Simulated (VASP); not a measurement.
Set up this calculation in VASP 6.6.1, as the native input.

```
Task                   : single point
Functional             : PBEsol
Potentials or basis    : VASP PAW PBE potentials, release 64 (Ga_d, Sb)
Cutoff                 : 520 eV
k mesh                 : 12 × 12 × 1
Occupations            : gaussian, width 0.02 eV
Spin                   : no spin polarisation
Dipole correction      : yes
Further INCAR settings : ALGO = Normal; EDIFF = 1e-06; NBANDS = 16
```

The structure of GaSb lies in POSCAR:

```
GaSb
1.0
    4.1453020000      0.0000000000      0.0000000000
   -2.0726510000      3.5899370000      0.0000000000
    0.0000000000      0.0000000000     18.0000000000
Ga Sb
1 1
Direct
    0.3333333300      0.6666666700      0.5000000000
    0.6666666700      0.3333333300      0.5299860000
```

The cell was built by a generator and needn't be a form met in nature.

These files were run (other wordings do the same):

INCAR

```
SYSTEM = GaSb
PREC     = Accurate       ! precision mode
ENCUT    = 520            ! plane-wave cutoff, eV
EDIFF    = 1E-6           ! SCF threshold, eV
ISMEAR   = 0              ! smearing method
SIGMA    = 0.02           ! smearing width, eV
LREAL    = .False.        ! projectors in reciprocal space
LASPH    = .True.         ! aspherical terms in the spheres
NELM     = 100            ! most SCF steps
ALGO     = Normal         ! electronic algorithm
ISIF     = 2              ! what is computed and relaxed
LWAVE    = .False.        ! write WAVECAR
LCHARG   = .False.        ! write CHGCAR
LDIPOL   = .True.       
IDIPOL   = 3            
DIPOL    = 0.5 0.5 0.515
GGA      = PS             ! functional
NBANDS   = 16             ! bands
```

KPOINTS

```
regular mesh
0
Gamma
  12 12 1
  0 0 0
```

Potentials or basis: VASP PAW PBE potentials, release 64 (Ga_d, Sb).

Command:

```console
$ cat potpaw_PBE.64/Ga_d/POTCAR potpaw_PBE.64/Sb/POTCAR > POTCAR
$ mpirun -np 1 vasp_std > vasp.out
```

Results of the run:

```yaml
Largest_force: 0.589 eV/Å
Band_gap_on_the_k_mesh: 1.39 eV, direct
```

Caveat: the PAW data sets were made with another functional, which shifts forces and pressure a little; spin-orbit coupling is left out, which moves the levels of the heavy elements.

Wall time 110 s on 1 thread of Intel(R) Xeon(R) Platinum 8488C (Sapphire Rapids) (shared host), peak memory 0.42 GiB.
